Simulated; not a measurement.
Method: DFT PBE, scalar-relativistic, plane waves, PAW. All cells share a 420 eV cutoff and Γ-centred k meshes spaced at most about 0.3 Å⁻¹ (2π included). No spin polarisation.

Temperature and zero-point effects are left out.

Compare these two cells of Cd2SeS, each relaxed at this level.

A.

```xyz
4
Lattice="4.2868 0.0000 0.0000 -2.1434 3.7125 0.0000 0.0000 0.0000 6.9985" Properties=species:S:1:pos:R:3 pbc="T T T"
Cd    0.0000    0.0000    3.4233
Cd    0.0000    2.4750    0.0732
Se    0.0000    2.4750    4.3836
S     0.0000    0.0000    0.8539
```

B.

```xyz
4
Lattice="4.2891 0.0000 0.0000 0.0000 4.2891 0.0000 0.0000 0.0000 6.0481" Properties=species:S:1:pos:R:3 pbc="T T T"
Cd    0.0000    2.1446    1.4391
Cd    2.1446    0.0000    4.6090
Se    2.1446    2.1446    3.0240
S     0.0000    0.0000    0.0000
```

Question: Which is lower in energy, and by how much?

Answer: They are level within the accuracy (1 meV/atom apart, with B the lower in these runs). A has Se and S ordered on wurtzite sites, space group P3m1 (No. 156), 27.8 Å³/atom and a gap of 0.68 eV on its mesh; B has Se and S ordered on zinc blende sites, space group P-4m2 (No. 115), 27.8 Å³/atom and a gap of 0.71 eV. Counting S or Se atoms around Cd (for each partner element, those within 1.25 times its shortest distance or 1.15 times the sum of covalent radii, where it is the nearest in units of that sum or under 1.3), A and B both have Cd 4. Origin: A, reached from a Materials Project cell; B, invented. Shaken at random and relaxed again, A came back. Checks on A: no imaginary mode on a 2×2×1 q mesh. Checks on B: phonons real on a 2×2×1 q mesh, imaginary between its points (to 18i cm⁻¹, which can come from the interpolation).

Kohn–Sham gaps at this level usually fall short of measured ones. Cells without such a test can be saddle points.
